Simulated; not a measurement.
# C(111) with OH on 50 % of the top atoms and H on the rest: bands and core levels, part 2 of 4

Aim: core-level components, unfolded bands and work function of C(111) with OH on 50 % of the top atoms and H on the rest.

DFT, PBE, plane-wave PAW, scalar-relativistic; PAW set soft_1 (the session's first sound run).

So far, gap on the k-mesh (eV): step 2 (relaxing the atoms) 2.84.

### Step 3. Bands by layer

The main run: bands along the zone's path, each state's share in the top and middle regions, the DOS and the planar potential. The cell holds 4 small cells, so the bands are unfolded.

Input file input.yaml:

```yaml
crystal:
  lattice:
    - [5.044499777, 0.0, 0.0]
    - [2.5222498885, 4.3686649563, 0.0]
    - [0.0, 0.0, 21.5136689229]
  atoms:
    - { symbol: H, position: [0.1694137256, 0.0099800824, 0.6749096185] }
    - { symbol: H, position: [0.6694137256, 0.0099800824, 0.6749096185] }
    - { symbol: O, position: [-0.0085189188, -0.0044415903, 0.6594651844] }
    - { symbol: O, position: [0.4914810812, -0.0044415903, 0.6594651844] }
    - { symbol: H, position: [0.0015418515, 0.4982680208, 0.6426522491] }
    - { symbol: H, position: [0.5015418515, 0.4982680208, 0.6426522491] }
    - { symbol: C, position: [1.72571e-05, -0.0003540049, 0.5924392761] }
    - { symbol: C, position: [0.5000172571, -0.0003540049, 0.5924392761] }
    - { symbol: C, position: [0.0006479265, 0.4986925306, 0.5916492751] }
    - { symbol: C, position: [0.5006479265, 0.4986925306, 0.5916492751] }
    - { symbol: C, position: [0.8331719852, 0.3336377131, 0.5686245313] }
    - { symbol: C, position: [0.3331719852, 0.3336377131, 0.5686245313] }
    - { symbol: C, position: [0.8339813216, 0.8318883694, 0.5690021321] }
    - { symbol: C, position: [0.3339813216, 0.8318883694, 0.5690021321] }
    - { symbol: C, position: [0.8337195145, 0.3325333124, 0.4966607253] }
    - { symbol: C, position: [0.3337195145, 0.3325333124, 0.4966607253] }
    - { symbol: C, position: [0.8329415721, 0.8339754125, 0.4967678868] }
    - { symbol: C, position: [0.3329415721, 0.8339754125, 0.4967678868] }
    - { symbol: C, position: [0.166648012, 0.1666656659, 0.4726685708] }
    - { symbol: C, position: [0.666648012, 0.1666656659, 0.4726685708] }
    - { symbol: C, position: [0.166671801, 0.666577778, 0.4728676645] }
    - { symbol: C, position: [0.666671801, 0.666577778, 0.4728676645] }
    - { symbol: C, position: [0.166666667, 0.166666667, 0.400901033] }
    - { symbol: C, position: [0.666666667, 0.166666667, 0.400901033] }
    - { symbol: C, position: [0.166666667, 0.666666667, 0.400901033] }
    - { symbol: C, position: [0.666666667, 0.666666667, 0.400901033] }
    - { symbol: C, position: [0.0, 0.0, 0.376969639] }
    - { symbol: C, position: [0.5, 0.0, 0.376969639] }
    - { symbol: C, position: [0.0, 0.5, 0.376969639] }
    - { symbol: C, position: [0.5, 0.5, 0.376969639] }
    - { symbol: H, position: [0.0, 0.0, 0.325374534] }
    - { symbol: H, position: [0.5, 0.0, 0.325374534] }
    - { symbol: H, position: [0.0, 0.5, 0.325374534] }
    - { symbol: H, position: [0.5, 0.5, 0.325374534] }
kpoints:
  mp_grid: { grid: [6, 6, 1] }
scf:
  occupations: { method: fermi_dirac, width: 0.02 }
  n_extra_bands: 24
hamiltonian:
  xc: pbe
  pseudopotentials: { kind: paw, paw: { folder: soft_1 } }
output:
  forces: true
  write_potential: true
  volumetric_format: []
  dos:
    projected:
      site_lists:
        adsorbate: [2, 0, 3, 1, 4, 5]
        layer_1: [6, 7, 8, 9]
        layer_2: [10, 11, 12, 13]
        layer_3: [14, 15, 16, 17]
        middle: [18, 19, 20, 21]
        other_layers: [22, 23, 24, 25, 26, 27, 28, 29, 30, 31, 32, 33]
    de: 0.05
    e_range: [-30, 12]
    method: { smearing: { sigma: 0.12, scheme: gaussian } }
  eigenstates:
    kpoints:
      - [0.33333333, -0.33333333, 0.0]
      - [0.25, -0.375, 0.0]
      - [0.16666667, -0.41666667, 0.0]
      - [0.08333333, -0.45833333, 0.0]
      - [0.0, 0.5, 0.0]
      - [-0.08333333, 0.45833333, 0.0]
      # [... 29 more points ...]
      - [0.25, 0.5, 0.0]
      - [0.29166667, -0.41666667, 0.0]
    e_range: [-8.0, 6.0]
    unfold:
      supercell_matrix: [[2, 0, 0], [0, 2, 0], [0, 0, 1]]
      layers:
        axis: 3
        edges: [0.139446, 0.429015, 0.429115, 0.571389, 0.571489, 0.860835]
efield:
  axis: 3
  dipole_correction: true
```

On the command line:

```console
> dft run input.yaml --threads 4 --pin off --max-ram 11264MiB --backend cpu --events-out ev --progress --plain --runs-dir out
```

Numbers of over 12 decimals in the logs are rounded to 6 here.

Output:

```text
[...]
Crystal: 34 atoms, lattice volume = 474.112 Å³
Basis set: ecut = 420 eV, 9317 PW (Γ), exchange–correlation on 72×72×288 points (8 copies of the dense FFT grid, shifted against one another)
Bands: 82, of which v1, the nominal top of the filled ones, is band 58 counted from 1 (57 counted from 0)
Symmetry: 2 space group operations
[...]
k-points: 20 of 36 (time reversal used)
[...]
SCF iter   1: F=—  HF=-7293.720429 eV  |F-HF|=—  |Δ(HF+E_count)|=         —  Δρ=9.15e-2  dr2=3.38e1  ethr=3.10e-3  p=-0.000 e·Å  D=-3.21e-8 V/Å  ΔV_dip=0.00 eV  dr2_dipole=5.77e-2  V_vac-E_F(+/−)=7.08/7.08 eV  ⟨swp⟩=8.9  Hψ=10041  notcnv=0  defer=171
[...]
SCF iter  10: F=-7282.183347 eV  HF=-7282.183347 eV  |F-HF|=1.09e-8  |Δ(HF+E_count)|=   1.59e-7  Δρ=2.57e-6  dr2=1.90e-8  ethr=8.62e-11  p=-0.125 e·Å  D=-4.77e-2 V/Å  ΔV_dip=1.03 eV  dr2_dipole=1.12e-10  V_vac-E_F(+/−)=3.24/2.21 eV  ⟨swp⟩=37.2  Hψ=23756  notcnv=0
SCF 1 converged in 10 iterations: F = -7282.183347 eV  dr2 = 1.90e-8
[...]
NSCF: frozen V_eff on 37 k-points
efield: sawtooth ramp at fractional position 0.9501 (kept from the solve that this one continues, or follows in the run), width 0.1000; the density the first Hamiltonian is built on has a dipole p = -0.125 e·Å; the dipole correction subtracts the counter field D = -4.77e-2 V/Å, which shifts the + side's vacuum level by +1.03 eV against the − side's; the planar-averaged density in the ramp window peaks in size at 9.2e-6 e/Å³
[...]
SCF converged after 10 iterations
Free energy (F): -7282.183347 eV
[...]
Internal energy: -7282.183347 eV  (E = F + TS)
E sigma→0 (E₀):  -7282.183347 eV
Fermi energy:    2.801385 eV
Dipole field:    D = -0.047682 V/Å  (p = -0.124932 e·Å, saw-weighted, corrected)
Work function:   Φ+ = 3.2410 eV   Φ− = 2.2151 eV
[...]
--- Forces (eV/Å), atoms counted from 1 ---
  atom   1  H     -0.00862477    -0.00036198     0.00150431
  atom   2  H     -0.00862477    -0.00036198     0.00150431
  atom   3  O      0.01460168    -0.00442785     0.00799013
  atom   4  O      0.01460168    -0.00442785     0.00799013
  atom   5  H     -0.00044538     0.00080964    -0.01017687
  atom   6  H     -0.00044538     0.00080964    -0.01017687
  atom   7  C     -0.00541448     0.00421969     0.01781982
  atom   8  C     -0.00541448     0.00421969     0.01781982
  atom   9  C     -0.00076055    -0.01011611    -0.00639304
  atom  10  C     -0.00076055    -0.01011611    -0.00639304
  atom  11  C      0.00119170    -0.00362345    -0.00226437
  atom  12  C      0.00119170    -0.00362345    -0.00226437
  atom  13  C      0.00160892     0.01229441    -0.01674733
  atom  14  C      0.00160892     0.01229441    -0.01674733
  atom  15  C      0.00168480     0.01098258    -0.00769388
  atom  16  C      0.00168480     0.01098258    -0.00769388
  atom  17  C     -0.00246791    -0.00835048     0.00870173
  atom  18  C     -0.00246791    -0.00835048     0.00870173
  atom  19  C      0.00026789    -0.00185415     0.00816820
  atom  20  C      0.00026789    -0.00185415     0.00816820
  atom  21  C      0.00049569     0.00287130    -0.00385313
  atom  22  C      0.00049569     0.00287130    -0.00385313
  atom  23  C     -0.00011461    -0.01938254    -0.92108621
  atom  24  C     -0.00011461    -0.01938254    -0.92108621
  atom  25  C     -0.00202019     0.01619505    -0.84823825
  atom  26  C     -0.00202019     0.01619505    -0.84823825
  atom  27  C     -0.00004221     0.00145977     0.76177201
  atom  28  C     -0.00004221     0.00145977     0.76177201
  atom  29  C      0.00022883    -0.00086362     0.78708788
  atom  30  C      0.00022883    -0.00086362     0.78708788
  atom  31  H     -0.00001692    -0.00124385     0.11066996
  atom  32  H     -0.00001692    -0.00124385     0.11066996
  atom  33  H     -0.00015684     0.00138469     0.11275302
  atom  34  H     -0.00015684     0.00138469     0.11275302
  max |Σ_I F_I| component: 3.13e-5 eV/Å
--- Band table (eV; the first three rows and the last of 20) ---
  k-point 0: bands = [... 54 lower, 0.3700, 0.3961, 1.3611, 1.3771, 4.2183, 5.1910, 5.7181, 6.7360, ... 20 higher]
  k-point 1: bands = [... 54 lower, -0.2014, 0.1115, 0.6763, 1.1240, 4.3831, 5.3690, 5.9139, 6.6373, ... 20 higher]
  k-point 2: bands = [... 54 lower, -0.5727, -0.4911, -0.1950, 0.5002, 4.8663, 5.8180, 6.4350, 6.5582, ... 20 higher]
  k-point 19: bands = [... 54 lower, -0.6294, -0.6294, -0.1768, -0.1768, 5.6231, 5.6231, 6.7981, 6.7981, ... 20 higher]
```

Elapsed: 57 s, on 4 threads of Intel Xeon 6975P-C (Granite Rapids), shared host; peak memory 2 GiB; 3.7 min of CPU time.

Reading the cycles: dr2 is the Hartree energy of the density residual (eV), the measure of convergence; HF is the Harris–Foulkes estimate of the energy, which meets the free energy F at convergence.

This step gave:

```yaml
zero_of_energy: valence-band maximum
share_of_occupied_states_in_no_projected_shell: 0.0041 of the occupied states in the window
```

A(k,E), total over k along the path and E. Zero: valence-band maximum.

Ten even steps from '_' (0.01 eV⁻¹) to '@' (3.98 eV⁻¹), each cell a mean:
```
__..::--....--==++**++##@@%%==--------==--==----::....::..__
....__..::..::--::--==--::::==++==----::------==++--::......
__________::..::--....--==--::..--++==--::------..__________
____________::..::----..__..::----....--..__________________
______________--..::--======----..::::______________________
________________::::__..::::....--..________________________
__________________..----------::____________________________
____________________________________________________________
____________________________________________________________
____________________________________________________________
____________________________________________________________
____________________..==##**::______________________________
__________________::==--::::==--..__________________________
______________..--====##%%%%**==--::________________________
__........::::::--==##++##**++##++====::::................__
..______..::::--==++==++::==++==----==++::______________....
______..::____====--++::....--++==--::::==++++++--..________
____..::____==--====::......::::====::--::..::::--==--..____
..--::::::****++++==..______..--==++**--------::..::::----..
##++==----==--====--::::::::::::------==++--::----::::--++##
====::::====--::::______________::::--..::==++++======--====
....::----::::--..________________::::::::::--::--==++==::..
```
Columns: k along the path (Å⁻¹) from 0 to 3.93; rows upwards: E (eV) from -6.28 to 6.88.

A(k,E), top over k along the path and E. Zero: valence-band maximum.

Ten even steps from '0' (0.00 eV⁻¹) to '9' (1.00 eV⁻¹), each cell a mean:
```
012222145667985333374344210110
210004711354335642552222321223
000000172013442117721122100000
000000028410000185000000000000
000000000795348920000000000000
000000000015873000000000000000
000000000000000000000000000000
000000000000000000000000000000
000000000000000000000000000000
000000000000000000000000000000
000000000000000000000000000000
000000000014651000000000000000
000000000243223310000000000000
000000013448997432000000000000
345554424484445854555555555443
421012344533333354442100001234
001120035565345544323444321000
001100346434444455342111232101
332236676542112456744443112333
545444554533443344346434532355
553345533111111123422577676445
123343342111111112344333456422
```
Columns: k along the path (Å⁻¹) from 0 to 3.93; rows upwards: E (eV) from -6.28 to 6.88.

A(k,E), middle over k along the path and E. Zero: valence-band maximum.

Ten even steps from '0' (0.00 eV⁻¹) to '9' (1.86 eV⁻¹), each cell a mean:
```
011100133446873100111221211100
000000000111112331101233531110
000000000000000002321344100000
000000000000000000011000000000
000000000000000000000000000000
000000000000000000000000000000
000000000000000000000000000000
000000000000000000000000000000
000000000000000000000000000000
000000000000000000000000000000
000000000000000000000000000000
000000000014762000000000000000
000000000243114310000000000000
000000013334444332000000000000
000001223455974544321000000000
000002123446247322352000000000
000120033251013441114555310000
001100423410001235111112343100
122125444400000324621111012321
653333224211111222245211111246
332232222000000021212455322233
011221121000000002111222444210
```
Columns: k along the path (Å⁻¹) from 0 to 3.93; rows upwards: E (eV) from -6.28 to 6.88.

A(k,E), bottom over k along the path and E. Zero: valence-band maximum.

Values in eV⁻¹, 12 rows by 16 columns, each cell a mean:
```
0.13 0.40 0.40 0.23 0.35 0.45 0.59 0.46 0.38 0.33 0.49 0.80 0.65 0.46 0.30 0.14
0.01 0.01 0.38 0.49 0.19 0.20 0.23 0.21 0.24 0.27 0.63 0.29 0.21 0.06 0.01 0.01
0.00 0.00 0.01 0.33 0.55 0.14 0.19 0.19 0.17 0.70 0.20 0.02 0.01 0.01 0.00 0.00
0.00 0.00 0.00 0.01 0.24 0.72 0.70 0.71 0.66 0.05 0.01 0.01 0.00 0.00 0.00 0.00
0.00 0.00 0.00 0.01 0.01 0.03 0.05 0.04 0.02 0.01 0.01 0.00 0.00 0.00 0.00 0.00
0.00 0.00 0.00 0.01 0.01 0.02 0.04 0.03 0.01 0.01 0.00 0.00 0.00 0.00 0.00 0.00
0.00 0.00 0.00 0.01 0.02 0.29 0.58 0.48 0.16 0.01 0.01 0.01 0.00 0.00 0.00 0.00
0.00 0.01 0.03 0.14 0.36 0.86 1.04 1.01 0.65 0.28 0.07 0.02 0.02 0.01 0.01 0.00
0.01 0.02 0.18 0.18 0.58 0.59 0.36 0.45 0.63 0.52 0.52 0.34 0.16 0.05 0.02 0.01
0.04 0.23 0.16 0.50 0.52 0.27 0.04 0.08 0.41 0.42 0.39 0.40 0.49 0.50 0.22 0.04
0.78 0.47 0.54 0.65 0.64 0.26 0.23 0.24 0.37 0.56 0.44 0.55 0.53 0.40 0.43 0.79
0.36 0.39 0.53 0.41 0.17 0.05 0.07 0.06 0.07 0.34 0.29 0.37 0.41 0.58 0.66 0.37
```
Columns: k along the path (Å⁻¹) from 0 to 3.93; rows upwards: E (eV) from -6.28 to 6.88.

Peaks of A(k,E) at the labelled points: for each region the eleven nearest the zero at most, each over 6 % of that point's highest, less those above the energy where the solved bands run out; weight and spread sum the levels within three half widths or 0.3 eV, so near peaks share levels. Peaks of the spectral function, the first 40 of 120 rows:

```tsv
point	weight on	E (eV)	A (1/eV)	weight near the peak	rms spread of levels (eV)
K	total	-5.84	1.208	0.865	0.13
K	total	-5.56	2.801	0.865	0.13
K	total	-5.2	3.165	1.935	0.128
K	total	-4.94	5.271	2.693	0.195
K	total	-4.66	3.52	2.06	0.132
K	total	-4.18	1.138	0.305	0.108
K	total	-3.92	0.481	0.341	0.144
K	total	-2.38	1.549	0.382	0
K	total	-1.74	0.846	0.204	0
K	total	5.9	1.37	0.339	0
K	top	-5.84	0.558	0.37	0.137
K	top	-5.56	1.076	0.37	0.137
K	top	-5.2	0.546	0.225	0.138
K	top	-4.94	0.571	0.474	0.22
K	top	-4.66	1.068	0.368	0.126
K	top	-4.18	0.638	0.189	0.11
K	top	-3.92	0.283	0.22	0.153
K	top	-2.38	1.354	0.336	0
K	top	-1.74	0.755	0.184	0
K	top	5.9	0.854	0.214	0
K	middle	-5.84	0.32	0.269	0.118
K	middle	-5.56	0.962	0.269	0.118
K	middle	-5.2	1.416	0.77	0.135
K	middle	-4.94	1.925	1.118	0.206
K	middle	-4.66	1.57	0.819	0.133
K	middle	-4.18	0.321	0.082	0.112
K	middle	-3.94	0.143	0.086	0.128
K	middle	-2.38	0.175	0.042	0
K	middle	5.9	0.439	0.109	0
K	bottom	-5.84	0.329	0.225	0.131
K	bottom	-5.56	0.762	0.225	0.131
K	bottom	-5.2	1.201	0.939	0.115
K	bottom	-4.94	2.772	1.1	0.161
K	bottom	-4.68	0.897	0.872	0.109
K	bottom	-4.18	0.178	0.034	0.08
Γ	total	-3.78	0.815	0.398	0.137
Γ	total	-3.52	1.029	0.398	0.137
Γ	total	-2.9	1.211	0.507	0.143
Γ	total	-2.62	1.24	0.507	0.143
Γ	total	-1.98	7.655	1.923	0.012
```

The DOS has structure finer than the step of the table below, so its rows give means over 2 eV, whole bins alone (the curve runs from -23.9 to 7.90 eV). Peaks (eV: height): total -6.1: 12.5, -4.9: 15.5, -1.9: 12.7, 6.2: 13.3; C 2p -6.1: 10.0, -4.9: 12.3, -3.7: 8.35, -3.0: 9.11; C 2s -15.9: 3.31, -15.5: 4.39, -14.6: 5.92, -13.5: 3.30; O 2p -8.5: 1.56, -3.7: 1.52, -2.4: 2.19, -1.9: 4.94; H 1s -4.9: 1.22, -4.4: 1.44, 5.7: 1.42, 6.2: 1.28.

DOS against E, zero at the valence-band maximum; means over each step; values in states/eV/cell:

```tsv
E (eV)	total	C 2p	C 2s	O 2p	H 1s	O 2s
-22	1.32	0.154	0.215	0.0373	0.172	0.736
-20	1.57	0.307	0.690	0.0217	0.0659	0.479
-18	2.35	0.828	1.38	0.00592	0.0624	0.0529
-16	3.63	1.34	2.08	0.0225	0.106	0.0619
-14	4.03	1.62	2.17	0.0496	0.128	0.0416
-12	4.21	2.40	1.42	0.148	0.195	0.0268
-10	5.30	3.12	1.40	0.418	0.299	0.0278
-8	7.44	5.22	0.896	0.689	0.548	0.0437
-6	9.37	7.27	0.581	0.853	0.541	0.0818
-4	10.9	8.60	0.387	1.13	0.710	0.0541
-2	7.14	5.14	0.134	1.51	0.298	0.0125
0	0.722	0.677	0.0108	0.0253	0.00404	6.2e-4
2	0.105	0.0131	0.00386	1.9e-4	0.0213	8.3e-5
4	2.39	0.318	0.166	0.0137	0.495	0.0527
6	8.82	2.81	1.29	0.145	0.797	0.105
```

Simulated valence spectra by photon energy, shown to 13 eV, since a deeper line would dwarf them at some energies; the 100 % can be that line's tail at the edge; this run's widths, added to any smearing of the DOS itself: Gaussian 0.3 eV, Lorentzian 0.2 eV. Intensity against binding energy, zero at the valence-band maximum; values in % of the maximum within 13 eV:

```tsv
binding energy (eV)	21.2 eV	60 eV	1486.7 eV	2150 eV	8047.8 eV
-1.0	0.990	0.917	0.513	0.471	0.413
-0.5	1.59	1.39	0.663	0.598	0.506
0.0	5.64	3.94	1.23	1.04	0.765
0.5	10.4	7.50	2.71	2.35	1.84
1.0	20.6	15.9	5.07	4.27	3.14
1.5	46.6	44.4	13.3	10.9	7.48
2.0	74.5	98.1	25.9	20.3	11.9
2.5	70.2	74.2	24.4	20.4	14.5
3.0	77.8	70.0	25.4	21.8	16.6
3.5	70.8	61.9	27.2	24.1	19.9
4.0	82.3	68.5	35.4	32.2	28.0
4.5	97.4	77.9	45.9	42.5	38.0
5.0	93.7	73.2	46.9	43.9	39.8
5.5	80.7	68.7	47.8	45.1	41.8
6.0	86.5	68.6	55.8	53.3	50.3
6.5	63.4	53.1	45.0	43.1	40.9
7.0	58.4	47.0	50.2	48.8	47.3
7.5	63.5	49.1	54.2	52.8	51.2
8.0	58.4	46.6	52.0	50.6	48.7
8.5	56.4	58.3	58.2	56.2	53.3
9.0	33.8	37.3	46.5	45.5	44.1
9.5	24.7	26.3	40.5	40.0	39.3
10.0	33.8	31.8	70.6	70.5	70.4
10.5	39.7	37.7	81.4	81.2	81.1
11.0	41.6	41.6	99.5	99.5	99.5
11.5	-	31.3	81.7	81.9	82.3
12.0	-	20.6	53.0	53.2	53.3
12.5	-	17.0	57.6	58.1	58.8
```

Maxima picked by a test of local sharpness, so broad peaks and shoulders can be missing; peaks within 0.45 eV of a curve's cut are left out. Valence peaks, by row, the first 40 of 64 rows:

```tsv
photon energy (eV)	binding energy (eV)	height (% of the maximum within 13 eV)	main shell	its share (%)
21.2	10.28	46.42	C 2p	72.66
21.2	9.176	35.45	C 2p	67.5
21.2	8.326	60.18	C 2p	73.53
21.2	7.626	64.61	C 2p	80.88
21.2	5.976	86.64	C 2p	82.94
21.2	4.826	100	C 2p	80.33
21.2	3.026	77.93	C 2p	79.67
21.2	1.926	75.62	C 2p	61.95
60	21.88	29.49	O 2s	69.02
60	20.68	28.26	O 2s	75.13
60	15.53	26.18	C 2s	60.6
60	14.58	33.46	C 2s	59.36
60	13.53	22.56	C 2s	55.97
60	11.58	31.57	C 2p	45.34
60	10.98	41.92	C 2p	45.08
60	10.28	44.47	C 2p	39.46
60	9.126	38.15	O 2p	48.9
60	8.476	58.71	O 2p	50.51
60	7.626	50.05	C 2p	54.92
60	5.576	69.18	C 2p	49.39
60	4.726	79.2	C 2p	51.03
60	1.926	100	O 2p	73.31
1487	21.88	228.1	O 2s	90.34
1487	20.68	232.2	O 2s	92.56
1487	18.28	90.01	C 2s	84.51
1487	17.28	78.89	C 2s	88.2
1487	15.83	125.1	C 2s	89.68
1487	15.53	129.4	C 2s	89.39
1487	14.58	158	C 2s	91.81
1487	13.53	99.87	C 2s	92.38
1487	12.83	71.48	C 2s	90.71
1487	11.58	84.29	C 2s	89.55
1487	10.98	100	C 2s	89.22
1487	10.28	96.48	C 2s	88.52
1487	8.476	58.54	C 2s	75.74
1487	6.026	55.88	C 2s	57.23
2150	21.88	235.4	O 2s	90.76
2150	20.68	240	O 2s	92.86
2150	18.28	91.59	C 2s	84.51
2150	17.28	80.12	C 2s	88.32
```

The planar mean, electrostatic potential oscillates, so the rows of the table below give means over windows of 1 Å about each position, cut where the curve ends. Its maxima inside the range that stand out by 2 % of the span (Å: eV): 7.3: -0.162, 9.4: -1.04, 11.5: -1.13, 13.4: -0.598. Its minima: 7.0: -0.936, 8.4: -19.0, 10.5: -19.2, 12.5: -19.2, 14.0: -3.40.

From the valence-band maximum. Table of planar mean, electrostatic potential by z; means over each step:

```tsv
z (Å)	planar mean, electrostatic potential (eV)
0	4.03
1	3.72
2	3.64
3	3.64
4	3.64
5	3.62
6	3.23
7	-0.0287
8	-12.4
9	-8.26
10	-11.8
11	-9.36
12	-10.8
13	-10.1
14	-2.54
15	2.52
16	4.62
17	4.66
18	4.67
19	4.67
20	4.66
21	4.43
```

(Continued in part 3 of 4.)

[Logs are printed without paths, hosts, clocks, repeated set-up lines and the standing remarks that a program may print on its own settings, such as how far it seeks lower states.]

[Hosts, paths, dates, database ids (printed as entryN), source tags and the programs' standing remarks are cut or masked in the printed files.]

[Maps of the electrostatic potential energy from the program leave out the sawtooth potential of an applied field or a dipole correction, so their vacuum need not be flat; work functions include it.]
